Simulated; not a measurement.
Level of theory: DFT PBE, scalar-relativistic, plane waves, PAW. Settings: cutoff 420 eV, Γ-centred meshes spaced at most about 0.3 Å⁻¹, and about 0.25 Å⁻¹ or finer for metals (2π included), Gaussian smearing. Spin is collinear.

Temperature and zero-point effects are left out.

Two forms of CdRuC₆N₆ were relaxed alike.

1. (parallel moments up to 1.0 μB)

```xyz
14
Lattice="0.0000 5.5931 5.5931 5.5931 0.0000 5.5931 5.5931 5.5931 0.0000" Properties=species:S:1:pos:R:3 pbc="T T T"
Cd    0.0000    0.0000    0.0000
Ru    5.5931    5.5931    5.5931
C     2.4301    5.5931    5.5931
C     5.5931    2.4301    5.5931
C     5.5931    5.5931    2.4301
C     8.7561    5.5931    5.5931
C     5.5931    8.7561    5.5931
C     5.5931    5.5931    8.7561
N     3.6041    5.5931    5.5931
N     5.5931    3.6041    5.5931
N     5.5931    5.5931    3.6041
N     7.5821    5.5931    5.5931
N     5.5931    7.5821    5.5931
N     5.5931    5.5931    7.5821
```

2. (parallel moments up to 0.9 μB)

```xyz
14
Lattice="0.0000 5.5535 5.5535 5.5535 0.0000 5.5535 5.5535 5.5535 0.0000" Properties=species:S:1:pos:R:3 pbc="T T T"
Cd    5.5535    5.5535    5.5535
Ru    0.0000    0.0000    0.0000
C     2.0365    5.5535    5.5535
C     5.5535    2.0365    5.5535
C     5.5535    5.5535    2.0365
C     9.0705    5.5535    5.5535
C     5.5535    9.0705    5.5535
C     5.5535    5.5535    9.0705
N     3.2054    5.5535    5.5535
N     5.5535    3.2054    5.5535
N     5.5535    5.5535    3.2054
N     7.9015    5.5535    5.5535
N     5.5535    7.9015    5.5535
N     5.5535    5.5535    7.9015
```

Question: Which arrangement of the elements on these sites is preferred, and by what margin?

Answer: Cell 2 is lower, by 164 meV/atom. The two share one framework of sites and differ in which element sits where. Cell 1 has space group Fm-3m (No. 225), 25.0 Å³/atom and no gap on its mesh; cell 2 has space group Fm-3m (No. 225), 24.5 Å³/atom and no gap. The shortest distance is 1.17 Å (C–N) in cell 1 and 1.17 Å (C–N) in cell 2. Even the lower one lies +0.51 eV/atom against the reference forms of the elements (uncorrected), so neither is stable at this level. In cell 1, Cd is surrounded by 6 C at 2.43 Å; Ru has 6 N at 1.99 Å; around C lie 1 N at 1.17 Å and 1 Cd at 2.43 Å; N has 1 C at 1.17 Å and 1 Ru at 1.99 Å. In cell 2, Cd is surrounded by 6 N at 2.35 Å; Ru is surrounded by 6 C at 2.04 Å; C is surrounded by 1 N at 1.17 Å and 1 Ru at 2.04 Å; N has 1 C at 1.17 Å and 1 Cd at 2.35 Å. Both come from invented guesses.

Another magnetic order may lie lower. Cells relaxed within their symmetry can be saddle points.
